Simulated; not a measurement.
## Two runs on CdO

The cell is built from the zincblende type as a first guess.

First run: DFT, PBE, PAW with the program's default frozen-core files, scalar-relativistic.

Command: `dft run input.yaml --threads 1 --pin off --max-ram 2048MiB --backend cpu --events-out ev --progress --plain --runs-dir out` The run took 20 s on 1 thread of Arm Neoverse V2 (shared host), peak memory 0.34 GiB.

```yaml
crystal:
  lattice:
    - [0.0, 2.4213926965, 2.4213926965]
    - [2.4213926965, 0.0, 2.4213926965]
    - [2.4213926965, 2.4213926965, 0.0]
  atoms:
    - { symbol: Cd, position: [0.0, 0.0, 0.0] }
    - { symbol: O, position: [0.25, 0.25, 0.25] }
kpoints:
  mp_grid: { grid: [13, 13, 13] }
scf:
  occupations: { method: fermi_dirac, width: 0.05 }
hamiltonian:
  xc: pbe
  pseudopotentials: { kind: paw }
output:
  forces: true
  stress: true
relax:
  f_tol: 0.005
  max_steps: 80
  cell: {}
```

Result: converged; relaxed volume 16.917 Å³/atom; 45 SCF iterations in all.

A second input differs as follows:

```diff
@@ -11,7 +11,9 @@
 scf:
   occupations: { method: fermi_dirac, width: 0.05 }
+  max_iter: 100
 hamiltonian:
   xc: pbe
   pseudopotentials: { kind: paw }
+  hubbard: { sites: [{ species: O, l: p, u_eff: 40.0 }] }
 output:
   forces: true
```

**Question.** What is wrong with it, and what does the program do?

**Answer.** The fault is an enormous or negative U. The run converged; relaxed volume 15.178 Å³/atom; 35 SCF iterations in all. Such numbers aren't properties of the crystal. The log ends:
```
    - [1.1417403095979699e-33, 2.4759052731528013, 2.4759052731528013]
    - [2.4759052731528013, -7.201955352542729e-33, 2.4759052731528013]
    - [2.4759052731528013, 2.4759052731528013, -4.802353125064921e-33]
  atoms:
    - { symbol: Cd, position: [1.696812976253273e-33, -1.5857910334710765e-33, -1.4101443777261086e-33] }
    - { symbol: O, position: [0.25, 0.25, 0.25] }
```
